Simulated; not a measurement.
# TlB (F-43m): convergence with k mesh

Aim: find how far k mesh must go before the results for TlB settle, at PBE. This setting moves, with any that are tied to it; all else stays.

Everything below comes from runs of the program. Logs are shortened: lines on timing, memory, paths and dates and some standing lists are left out, and cuts for length are marked.

## 1. Starting point

The structure is cubic, space group F-43m (No. 216). Conventional cell: a = 5.825 Å, b = 5.825 Å, c = 5.825 Å, α = 90.00°, β = 90.00°, γ = 90.00°. Tl (site symmetry -43m) has 4 B at 2.52 Å as nearest neighbours. B (site symmetry -43m) is surrounded by 4 Tl at 2.52 Å.

The cell was built by a generator and needn't be a form met in nature.

## 2. With k mesh 3 × 3 × 3

Input file input.yaml:

```yaml
crystal:
  lattice:
    - [0.0, 2.91228382, 2.91228382]
    - [2.91228382, 0.0, 2.91228382]
    - [2.91228382, 2.91228382, 0.0]
  atoms:
    - { symbol: Tl, position: [0.75, 0.75, 0.75] }
    - { symbol: B, position: [0.0, 0.0, 0.0] }
hamiltonian:
  xc: pbe
  pseudopotentials: { kind: paw_fr }
magnetization:
  noncollinear: true
  spin_orbit: true
kpoints:
  mp_grid: { grid: [3, 3, 3] }
scf:
  occupations: { method: fermi_dirac, width: 0.05 }
output:
  forces: true
  stress: true
  eigenvalues: true
```

Potentials or basis: built-in PAW.

The run is started by

```sh
dft run input.yaml --threads 2 --pin off --max-ram 5632MiB --backend cpu --events-out ev --progress --plain --runs-dir out
```

Log:

```text
Warning: RAYON_NUM_THREADS=2 ignored (pool sized by the plan → 2); use --threads N
Engine: dft, aarch64-unknown-linux-gnu
Pseudopotentials: kind: paw_fr
Pseudopotential: Tl, paw_fr, valence charge 13, recommended cutoff 420 eV (normal), Tl.paw#standard-fr
Pseudopotential: B, paw_fr, valence charge 3, recommended cutoff 420 eV (normal), B.paw#standard-fr
Functional definition: PBE
  parameter kappa = 0.804
  parameter beta = 0.06672455060314922
  exchange = pbe_x(kappa = kappa, mu = beta*pi^2/3)
  correlation = pbe_c(beta = beta)
non-collinear run that drives no moment, with spin-orbit: no starting moment large enough to seed its density (crystal.atoms[].spin), no starting occupations that ask for one, no magnetisation constraint and no magnetic field, so the semilocal B_xc is pinned to zero
Crystal: 2 atoms, lattice volume = 49.400 Å³
Basis set: ecut = 420 eV, 941 PW (Γ), exchange–correlation on 60×60×60 points (8 copies of the dense FFT grid, shifted against one another)
Bands: 24, of which v1, the nominal top of the filled ones, is band 16 counted from 1 (15 counted from 0)
Symmetry: 24 space group operations + 24 with time reversal
Magnetic group: BNS 216.75 (UNI 1577), of the structure as read, at distance tolerance 3.7e-5 Å
k-points: 4 of 27 (time reversal used)
Projection manifold: j_resolved (fully-relativistic pseudo-atomic orbitals)
Non-local potential: Tl, projectors of the file, l = 0: 2, l = 1: 4, l = 2: 4, l = 3: 2
Non-local potential: B, projectors of the file, l = 0: 2, l = 1: 4, l = 2: 2
PAW form: soft (Blöchl's): semilocal exchange-correlation on the pseudo side does not see the compensation charge
PAW one-centre angular grid: Tl, 590 points (default); XC on 64 Gauss nodes
PAW one-centre angular grid: B, 110 points (default); XC on 64 Gauss nodes
Initial density: superposition of atomic densities (chi_scale 0.1, normalization cell, long waves kept (reshape's long-wave potential 0.00 eV rms))
Initial wavefunctions: pseudopotential atomic-orbital guess
Functional: x = pbe(κ = 0.804, μ = 0.2195149727645171), c = pbe(β = 0.06672455060314922)
SCF iter   1: F=—  HF=-11632.952373 eV  |F-HF|=—  |Δ(HF+E_count)|=         —  Δρ=2.41e-2  dr2=4.88e-1  dr2_m=0.00e0 (ungated)  ethr=3.10e-3  |M|=0.00e0 ∫|m|=0.00e0 μB  |m|>n=0.0e0 m-floor=0.0e0 τ_xc=0.0e0  β_m=0.30  ⟨swp⟩=6.5  Hψ=536  notcnv=0  defer=2
preconditioner: auto → Kerker (q_TF=auto, 2.261 Å⁻¹)  [metal: Δε(μ)=0.067 eV  Ē_g=12.126 eV  σ=0.050 eV  W_gap=0.32  n_scr=14 (ndim 8)  ℏωp=21.1 eV  f_vac=0.000  D(μ)=5.85/eV (n_scr^D=64)]
spin=Noncollinear: Kerker preconditioning applied to the charge; magnetization (m_x, m_y, m_z) channels mix plain (no charge-response kernel on spin).
SCF iter   2: F=—  HF=-11632.865891 eV  |F-HF|=—  |Δ(HF+E_count)|=   8.65e-2  Δρ=1.72e-2  dr2=2.28e-1  dr2_m=0.00e0 (ungated)  ethr=3.05e-3  |M|=0.00e0 ∫|m|=0.00e0 μB  |m|>n=0.0e0 m-floor=0.0e0 τ_xc=0.0e0  β_m=0.60  ⟨swp⟩=1.0  Hψ=128  notcnv=0  defer=3
SCF iter   3: F=—  HF=-11632.820492 eV  |F-HF|=—  |Δ(HF+E_count)|=   4.54e-2  Δρ=4.25e-3  dr2=8.23e-3  dr2_m=0.00e0 (ungated)  ethr=1.42e-3  |M|=0.00e0 ∫|m|=0.00e0 μB  |m|>n=0.0e0 m-floor=0.0e0 τ_xc=0.0e0  β_m=0.80  ⟨swp⟩=3.0  Hψ=170  notcnv=0  defer=7
SCF iter   4: F=—  HF=-11632.823119 eV  |F-HF|=—  |Δ(HF+E_count)|=   2.63e-3  Δρ=9.17e-4  dr2=7.36e-4  dr2_m=0.00e0 (ungated)  ethr=5.14e-5  |M|=0.00e0 ∫|m|=0.00e0 μB  |m|>n=0.0e0 m-floor=0.0e0 τ_xc=0.0e0  β_m=0.90  ⟨swp⟩=2.8  Hψ=158  notcnv=0  defer=10
SCF iter   5: F=—  HF=-11632.823780 eV  |F-HF|=—  |Δ(HF+E_count)|=   6.61e-4  Δρ=3.32e-4  dr2=8.57e-5  dr2_m=0.00e0 (ungated)  ethr=4.60e-6  |M|=0.00e0 ∫|m|=0.00e0 μB  |m|>n=0.0e0 m-floor=0.0e0 τ_xc=0.0e0  β_m=0.95  ⟨swp⟩=2.0  Hψ=106  notcnv=0  defer=10
SCF iter   6: F=—  HF=-11632.823889 eV  |F-HF|=—  |Δ(HF+E_count)|=   1.09e-4  Δρ=7.19e-5  dr2=3.31e-6  dr2_m=0.00e0 (ungated)  ethr=5.35e-7  |M|=0.00e0 ∫|m|=0.00e0 μB  |m|>n=0.0e0 m-floor=0.0e0 τ_xc=0.0e0  β_m=0.98  ⟨swp⟩=2.2  Hψ=122  notcnv=0  defer=10
SCF iter   7: F=-11632.823894 eV  HF=-11632.823894 eV  |F-HF|=5.62e-8  |Δ(HF+E_count)|=   5.27e-6  Δρ=8.87e-6  dr2=3.88e-8  dr2_m=0.00e0 (ungated)  ethr=6.25e-10  |M|=0.00e0 ∫|m|=0.00e0 μB  |m|>n=0.0e0 m-floor=0.0e0 τ_xc=0.0e0  ⟨swp⟩=9.0  Hψ=529  notcnv=0
SCF 1 converged in 7 iterations: F = -11632.823894 eV  dr2 = 3.88e-8
SCF converged after 7 iterations
Magnetization: |M| = 0.0000 μB,  M = (+0.0000, +0.0000, +0.0000) μB
Absolute magnetization: 0.0000 μB (∫|m|)
  site 0: m = (+0.0000, +0.0000, +0.0000) μB, |m| = 0.0000 μB  (R = 1.04 Å)
  site 1: m = (+0.0000, +0.0000, +0.0000) μB, |m| = 0.0000 μB  (R = 1.04 Å)
Free energy (F): -11632.823894 eV
Harris-Foulkes:  -11632.823894 eV  (|F-HF|=5.62e-8)
Internal energy: -11632.781664 eV  (E = F + TS)
E sigma→0 (E₀):  -11632.802779 eV
Entropy (-TS):   -0.042231 eV (-21.115 meV/atom)
Fermi energy:    5.895680 eV
--- Per-component energies (eV) ---
  E_band       = -39.533786
  E_kinetic    = 372.437876
  E_local      = -1130.458420  (includes V_loc(G=0)·N_el)
  E_nonlocal   = 329.259789
  E_hartree    = 420.963100
  E_xc         = -257.015049
  E_vxc        = -173.217254  (∫ρ·V_xc dr)
  E_paw        = -10281.850482  (= ΣΔE_a)
  E_vpaw       = -279.477927  (= ΣTr[D̂ρ^β])
  E_aug_tail   = 0.000031  (compensation charges beyond the density's cutoff)
  E_ewald      = -1086.118509
  E_smearing   = -0.042231  (= −TS)
  E_closure    = 0.000000  (closes the sum)
  Σ components = -11632.823894   (vs F -11632.823894, Δ=0.00e0)
--- Forces (eV/Å), atoms counted from 1 ---
  atom   1  Tl     0.00000000    -0.00000000     0.00000000
  atom   2  B     -0.00000000     0.00000000     0.00000000
  max |Σ_I F_I| component: 3.15e-16 eV/Å
--- Stress (GPa, compression-positive) ---
       -8.158844       0.000000      -0.000000
        0.000000      -8.158844      -0.000000
        0.000000      -0.000000      -8.158844
  P = ⅓ Tr σ = -8.1588 GPa (-81.588 kbar)
--- Band table (eV) ---
  k-point 0: bands = ["-6.4443", "-6.4443", "-6.4443", "-6.4443", "-4.4019", "-4.4019", "-4.2363", "-4.2363", "-4.2363", "-4.2363", "-3.5841", "-3.5841", "7.6041", "7.6041", "7.7790", "7.7790", "7.8324", "7.8324", "7.8324", "7.8324", "10.6012", "10.6012", "12.3790", "12.3790"]
  k-point 1: bands = ["-6.4405", "-6.4280", "-6.4280", "-6.4261", "-4.3955", "-4.3955", "-4.3059", "-4.3059", "-4.1755", "-4.1498", "-2.1710", "-2.1710", "2.8300", "2.8300", "6.7083", "6.7083", "6.9984", "7.0431", "8.6056", "8.6056", "12.0117", "12.0117", "12.7674", "12.7674"]
  k-point 2: bands = ["-6.4572", "-6.4572", "-6.3917", "-6.3917", "-4.4164", "-4.4164", "-4.2392", "-4.2392", "-4.1619", "-4.1619", "-1.7135", "-1.7135", "2.9715", "2.9715", "5.3893", "5.3893", "5.8593", "5.8593", "9.2985", "9.2985", "9.9399", "9.9399", "14.1952", "14.1952"]
  k-point 3: bands = ["-6.4743", "-6.4404", "-6.3963", "-6.3578", "-4.4897", "-4.3351", "-4.2572", "-4.2314", "-4.1730", "-4.1417", "-0.4260", "-0.4118", "1.3471", "1.4438", "3.7274", "4.2071", "5.8612", "5.9319", "9.7668", "9.7894", "11.5610", "11.6055", "13.5305", "14.0714"]
```

Wall time 0.74 s (2 threads of Arm Neoverse V2, shared host); peak memory 0.33 GiB.

Results:

```yaml
Free_energy: -11632.8239 eV
Pressure: -8.2 GPa
Band_gap_on_the_k_mesh: none (metal or under the smearing width)
```

## 3. With k mesh 4 × 4 × 4

input.yaml: that of step 2 with these lines changed.

```diff
@@ -15,3 +15,3 @@
 kpoints:
-  mp_grid: { grid: [3, 3, 3] }
+  mp_grid: { grid: [4, 4, 4] }
 scf:
```

Potentials or basis: built-in PAW.

The run is started by

```sh
dft run input.yaml --threads 2 --pin off --max-ram 5632MiB --backend cpu --events-out ev --progress --plain --runs-dir out
```

Wall time 1.1 s (2 threads of Arm Neoverse V2, shared host); peak memory 0.35 GiB.

What came out:

```
Free energy            : -11632.8699 eV
Pressure               : -7.1 GPa
Band gap on the k mesh : none (metal or under the smearing width)
```

## 4. With k mesh 5 × 5 × 5

input.yaml: that of step 3 with these lines changed.

```diff
@@ -15,3 +15,3 @@
 kpoints:
-  mp_grid: { grid: [4, 4, 4] }
+  mp_grid: { grid: [5, 5, 5] }
 scf:
```

The run is started by

```sh
dft run input.yaml --threads 2 --pin off --max-ram 5632MiB --backend cpu --events-out ev --progress --plain --runs-dir out
```

It took 1.2 s on 2 threads of Arm Neoverse V2, shared host; peak memory 0.35 GiB.

What came out:

```yaml
Free_energy: -11632.7613 eV
Pressure: -6.5 GPa
Band_gap_on_the_k_mesh: none (metal or under the smearing width)
```

## 5. With k mesh 6 × 6 × 6

input.yaml: that of step 4 with these lines changed.

```diff
@@ -15,3 +15,3 @@
 kpoints:
-  mp_grid: { grid: [5, 5, 5] }
+  mp_grid: { grid: [6, 6, 6] }
 scf:
```

The run is started by

```sh
dft run input.yaml --threads 2 --pin off --max-ram 5632MiB --backend cpu --events-out ev --progress --plain --runs-dir out
```

Run time: 1.8 s. Hardware: 2 threads of Arm Neoverse V2, shared host; peak memory 0.37 GiB.

What came out:

- Free energy: -11632.7219 eV
- Pressure: -6.4 GPa
- Band gap on the k mesh: none (metal or under the smearing width)

## 6. With k mesh 7 × 7 × 7

input.yaml: that of step 5 with these lines changed.

```diff
@@ -15,3 +15,3 @@
 kpoints:
-  mp_grid: { grid: [6, 6, 6] }
+  mp_grid: { grid: [7, 7, 7] }
 scf:
```

Potentials or basis: built-in PAW.

The run is started by

```sh
dft run input.yaml --threads 2 --pin off --max-ram 5632MiB --backend cpu --events-out ev --progress --plain --runs-dir out
```

Wall time 2.2 s (2 threads of Arm Neoverse V2, shared host); peak memory 0.39 GiB.

It converged, with:

| Property | Result |
| --- | --- |
| Free energy | -11632.7263 eV |
| Pressure | -7.1 GPa |
| Band gap on the k mesh | none (metal or under the smearing width) |

## 7. With k mesh 9 × 9 × 9

input.yaml: that of step 6 with these lines changed.

```diff
@@ -15,3 +15,3 @@
 kpoints:
-  mp_grid: { grid: [7, 7, 7] }
+  mp_grid: { grid: [9, 9, 9] }
 scf:
```

The run is started by

```sh
dft run input.yaml --threads 2 --pin off --max-ram 5632MiB --backend cpu --events-out ev --progress --plain --runs-dir out
```

It took 3.6 s on 2 threads of Arm Neoverse V2, shared host; peak memory 0.42 GiB.

It converged, with:

```
Free energy            : -11632.7427 eV
Pressure               : -6.9 GPa
Band gap on the k mesh : none (metal or under the smearing width)
```

## 8. With k mesh 11 × 11 × 11

input.yaml: that of step 7 with these lines changed.

```diff
@@ -15,3 +15,3 @@
 kpoints:
-  mp_grid: { grid: [9, 9, 9] }
+  mp_grid: { grid: [11, 11, 11] }
 scf:
```

The run is started by

```sh
dft run input.yaml --threads 2 --pin off --max-ram 5632MiB --backend cpu --events-out ev --progress --plain --runs-dir out
```

It took 5.5 s on 2 threads of Arm Neoverse V2, shared host; peak memory 0.46 GiB.

It converged, with:

| Property | Result |
| --- | --- |
| Free energy | -11632.7398 eV |
| Pressure | -6.9 GPa |
| Band gap on the k mesh | none (metal or under the smearing width) |

## 9. With k mesh 13 × 13 × 13

input.yaml: that of step 8 with these lines changed.

```diff
@@ -15,3 +15,3 @@
 kpoints:
-  mp_grid: { grid: [11, 11, 11] }
+  mp_grid: { grid: [13, 13, 13] }
 scf:
```

Potentials or basis: built-in PAW.

The run is started by

```sh
dft run input.yaml --threads 2 --pin off --max-ram 5632MiB --backend cpu --events-out ev --progress --plain --runs-dir out
```

Wall time 8.4 s (2 threads of Arm Neoverse V2, shared host); peak memory 0.5 GiB.

It converged, with:

```yaml
Free_energy: -11632.7393 eV
Pressure: -6.9 GPa
Band_gap_on_the_k_mesh: none (metal or under the smearing width)
```

## 10. Result

| k mesh | energy less the tightest run, at zero smearing (meV/atom) | pressure (GPa) | SCF cycles | CPU time (s) | peak memory (GiB) |
| --- | --- | --- | --- | --- | --- |
| 3 × 3 × 3 | -34.95 | -8.16 | 7 | 1.3 | 0.33 |
| 4 × 4 × 4 | -62.16 | -7.11 | 7 | 2 | 0.35 |
| 5 × 5 × 5 | -10.43 | -6.50 | 7 | 2.3 | 0.35 |
| 6 × 6 × 6 | 9.60 | -6.39 | 7 | 3.5 | 0.37 |
| 7 × 7 × 7 | 7.77 | -7.15 | 7 | 4.1 | 0.39 |
| 9 × 9 × 9 | -2.18 | -6.90 | 8 | 7 | 0.42 |
| 11 × 11 × 11 | -0.36 | -6.86 | 7 | 11 | 0.46 |
| 13 × 13 × 13 | 0.00 | -6.94 | 7 | 17 | 0.5 |

Against the tightest run, the energy stays within 1 meV/atom from 11 × 11 × 11 on; the pressure stays within 0.1 GPa from 9 × 9 × 9 on. Meshes of other sizes hit other points, so gaps and Fermi surfaces needn't settle smoothly. The tightest run that finished is the yardstick and may itself not be fully converged.
